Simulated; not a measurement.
## Polymorphs of TaMoW

Computed with an electronic-structure code, DFT PBE, scalar-relativistic, plane waves, PAW. Settings: cutoff 420 eV, Γ-centred meshes spaced at most about 0.3 Å⁻¹, and about 0.25 Å⁻¹ or finer for metals (2π included), Gaussian smearing. No spin polarisation.

Energies over the elements count from the elements' standard structures at the same level, with no fitted energy shifts.

These are static total energies at zero pressure. The comparison covers the computed candidates alone. Spin–orbit coupling, which can matter for Ta and W, is left out.

Invented guesses and database cells were relaxed alike, and ends that match in structure were merged. ΔE counts from the first row. Coordination counts all near atoms (those within 1.25 times the shortest distance at each site; a plus sign parts nearer from farther groups). The ends were matched against large subsets of the Crystallography Open Database and the Materials Project, so a missing match doesn't prove that a structure is unreported.

| # | reached from | type and space group | atoms | Å³/atom | coordination | ΔE (meV/atom) | gap on mesh (eV) | in databases | checks |
| --- | --- | --- | --- | --- | --- | --- | --- | --- | --- |
| 1 | a relaxed cell, shaken at random and relaxed again | P3m1 (No. 156) | 3 | 16.6 | Ta 8+6, Mo 8+6, W 8+6 | 0 | 0.00 | no match | no imaginary mode at Γ (other wave vectors untested) |
| 2 | a Materials Project cell | Fmm2 (No. 42) | 3 | 16.6 | Ta 8+6, Mo 8+6, W 8+6 | 21 | 0.00 | Materials Project | - |
| 3 | random cell | P4mm (No. 99) | 3 | 18.6 | Ta 10, Mo 12, W 5+5 | 851 | 0.00 | no match | - |
| 4 | random cell | I4/mmm (No. 139) | 6 | 19.7 | Ta 4+6, Mo 4+6, W 8 | 892 | 0.00 | no match | - |
| 5 | random cell | P4/mmm (No. 123) | 3 | 21.4 | Ta 6, Mo 2, W 4 | 2100 | 0.00 | no match | - |

The lowest: Space group P3m1 (No. 156), trigonal, a = 4.534 Å, c = 2.797 Å. Ta is surrounded by 3 Mo at 2.78 Å, 2 Ta at 2.80 Å, 3 W at 2.80 Å, 3 W at 3.18 Å and 3 Mo at 3.22 Å; Mo has 3 W at 2.76 Å, 3 Ta at 2.78 Å, 2 Mo at 2.80 Å, 3 Ta at 3.22 Å and 3 W at 3.24 Å; around W lie 3 Mo at 2.76 Å, 2 W at 2.80 Å, 3 Ta at 2.80 Å, 3 Ta at 3.18 Å and 3 Mo at 3.24 Å. Its energy over the elements is −0.10 eV/atom. It lies below the elements, which doesn't yet make it stable against other compounds or structures. It is an invented cell; the lowest one relaxed from a database has space group Fmm2 (No. 42) and lies 21 meV/atom higher.

```cif
data_structure
_symmetry_space_group_name_H-M 'P3m1'
_symmetry_Int_Tables_number 156
_cell_length_a 4.5343
_cell_length_b 4.5343
_cell_length_c 2.7966
_cell_angle_alpha 90.000
_cell_angle_beta 90.000
_cell_angle_gamma 120.000
_cell_volume 49.79
loop_
_atom_site_label
_atom_site_type_symbol
_atom_site_symmetry_multiplicity
_atom_site_Wyckoff_symbol
_atom_site_fract_x
_atom_site_fract_y
_atom_site_fract_z
_atom_site_occupancy
Ta1 Ta 1 b 0.33333 0.66667 0.49337 1
Mo1 Mo 1 c 0.66667 0.33333 0.16146 1
W1 W 1 a 0.00000 0.00000 0.84517 1
```

The second: Space group Fmm2 (No. 42), orthorhombic, a = 3.210 Å, b = 4.584 Å, c = 13.545 Å. Ta is surrounded by 2 Mo at 2.79 Å, 4 Ta at 2.80 Å, 2 W at 2.81 Å, 2 Ta at 3.21 Å, 2 Mo at 3.24 Å and 2 W at 3.25 Å; around Mo lie 2 W at 2.71 Å, 2 Ta at 2.79 Å, 4 Mo at 2.80 Å, 2 W at 3.17 Å, 2 Mo at 3.21 Å and 2 Ta at 3.24 Å; around W lie 2 Mo at 2.71 Å, 4 W at 2.80 Å, 2 Ta at 2.81 Å, 2 Mo at 3.17 Å, 2 W at 3.21 Å and 2 Ta at 3.25 Å. Counting all near atoms, the first and the second both have Ta 8+6, Mo 8+6, W 8+6. Shaken at random and relaxed again, row 5 falls into row 1, 2.10 eV/atom lower, so it is a saddle point or a shallow minimum. Cells without such a test can be saddle points. Some candidate types were left out of the draw beforehand, so a known form may be missing.
